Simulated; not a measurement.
# SrZn2As2: the cell at several levels of theory

An exercise on one series of results from a longer session: the logs are not shown, and one member is left open.

The runs shown are made with an electronic-structure code. PAW datasets, plane waves, zero pressure. (Calculated; spin-unpolarised; the phase may be known or hypothetical.)

### The structure to begin with

This is the cell as the run starts from it, not yet at rest; its lengths are not the crystal's.

It is trigonal, P-3m1 (No. 164); conventional cell a = 3.903 Å, c = 6.246 Å, 16.48 Å³ an atom. Around Sr lie 6 As at 2.71 Å; around Zn lie 4 As at 2.40–2.44 Å; around As lie 4 Zn at 2.40–2.44 Å and 3 Sr at 2.71 Å.

Structure file:

```cif
data_structure
_symmetry_space_group_name_H-M 'P-3m1'
_symmetry_Int_Tables_number 164
_cell_length_a 3.9035
_cell_length_b 3.9035
_cell_length_c 6.2455
_cell_angle_alpha 90.000
_cell_angle_beta 90.000
_cell_angle_gamma 120.000
_cell_volume 82.41
loop_
_atom_site_label
_atom_site_type_symbol
_atom_site_symmetry_multiplicity
_atom_site_Wyckoff_symbol
_atom_site_fract_x
_atom_site_fract_y
_atom_site_fract_z
_atom_site_occupancy
Sr1 Sr 1 a 0.00000 0.00000 0.00000 1
Zn1 Zn 2 d 0.33333 0.66667 0.63000 1
As1 As 2 d 0.33333 0.66667 0.24000 1
```

The first run:

File input.yaml:

```yaml
crystal:
  lattice:
    - [3.90346452, 0.0, 0.0]
    - [-1.95173226, 3.3804994371, 0.0]
    - [0.0, 0.0, 6.245543232]
  atoms:
    - { symbol: Sr, position: [0.0, 0.0, 0.0] }
    - { symbol: Zn, position: [0.3333333333, 0.6666666667, 0.63] }
    - { symbol: Zn, position: [0.6666666667, 0.3333333333, 0.37] }
    - { symbol: As, position: [0.3333333333, 0.6666666667, 0.24] }
    - { symbol: As, position: [0.6666666667, 0.3333333333, 0.76] }
kpoints:
  mp_grid: { grid: [12, 12, 4] }
hamiltonian:
  xc: pbe
scf:
  occupations: { method: fermi_dirac, width: 0.02 }
relax:
  f_tol: 0.005
  cell: {}
```

Run with:

```bash
$ dft run input.yaml --threads 4 --pin off --max-ram 7372MiB --backend cpu --events-out ev --progress --plain --runs-dir out
```

Among the steps run: Relaxing with PBE; Relaxing with r2SCAN; Relaxation with PBEsol; Relaxation with LDA.

One of the session's tables, all rows but one given; the rest of the session is left out.

It belongs to the step «The cells side by side». 

| level | a (Å) | c (Å) | volume (Å³/atom) |
| --- | --- | --- | --- |
| PBE | 4.257 | 7.309 | 22.939 |
| r2SCAN | 4.216 | 7.267 | 22.369 |
| PBEsol | 4.183 | 7.181 | 21.764 |
| LDA | ? | ? | ? |

Q: Estimate the row for LDA from the others.

The run gave: a (Å): 4.134; c (Å): 7.091; volume (Å³/atom): 20.987. In the column «a (Å)» it is the lowest.

Wall time of the runs with 5 atoms in the input: PBEsol relaxation, 15 s; LDA relaxation, 20 s; r2SCAN relaxation, 31 s; PBE relaxation, 68 s. They ran on 4 threads of AMD EPYC 7R43 (Zen 3). The times give a sense of scale, and aren't a controlled comparison. The hosts were shared, and the program was a development build.
